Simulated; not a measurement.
Computed with an electronic-structure code, DFT PBE, scalar-relativistic, plane waves, PAW. All cells share a 420 eV cutoff and Γ-centred k meshes spaced at most about 0.3 Å⁻¹ (about 0.25 or finer for metals, 2π included). No spin polarisation.

All energies are static (0 K, no zero-point motion).

Two forms of Sc3NbO2 were relaxed alike.

A.

```
CELL_PARAMETERS angstrom
5.48332 0.00000 0.00000
-2.74166 4.74869 0.00000
0.00000 0.00000 7.71716
ATOMIC_POSITIONS crystal
Sc 0.33333 0.66667 0.00000
Sc 0.66667 0.33333 0.00000
Sc 0.00000 0.00000 0.00000
Nb 0.00000 0.00000 0.50000
O 0.00000 0.00000 0.25578
O 0.00000 0.00000 0.74422
```

B.

```
CELL_PARAMETERS angstrom
5.30220 0.00000 0.00000
-2.65110 4.59184 0.00000
0.00000 0.00000 4.31549
ATOMIC_POSITIONS crystal
Sc 0.33333 0.66667 0.00000
Sc 0.66667 0.33333 0.00000
Sc 0.00000 0.00000 0.00000
Nb 0.00000 0.00000 0.50000
O 0.33333 0.66667 0.50000
O 0.66667 0.33333 0.50000
```

Problem. Which would you expect to be lower, and how large is the difference?

Solution. B is lower, by 237 meV/atom. A has space group P6/mmm (No. 191), 33.5 Å³/atom and no gap on its mesh; B has space group P6/mmm (No. 191), 17.5 Å³/atom and no gap. Counting O atoms around Nb and Sc (those within 1.25 times the shortest such distance or 1.15 times the sum of covalent radii; the shortest distance is added where it is long for a bond; a slash parts the counts of unlike sites), A has Sc 2/6 from 3.7 Å, Nb 2 and B has Sc 2/12 from 3.7 Å, Nb 6 from 3.1 Å. The denser one is the lower, and pressure would at first widen the difference. Both come from invented guesses. The lowest form computed isn't among them: it has space group P-3m1 (No. 164), 14.5 Å³/atom and lies 1.61 eV/atom below the best shown.

A magnetic state wasn't ruled out in cells without spin, among them P6/mmm at 33.5 Å³/atom, P6/mmm at 17.5 Å³/atom. Cells relaxed within their symmetry can be saddle points. Some structure types and database cells were kept out of the candidates from the start, so a known form may be missing.
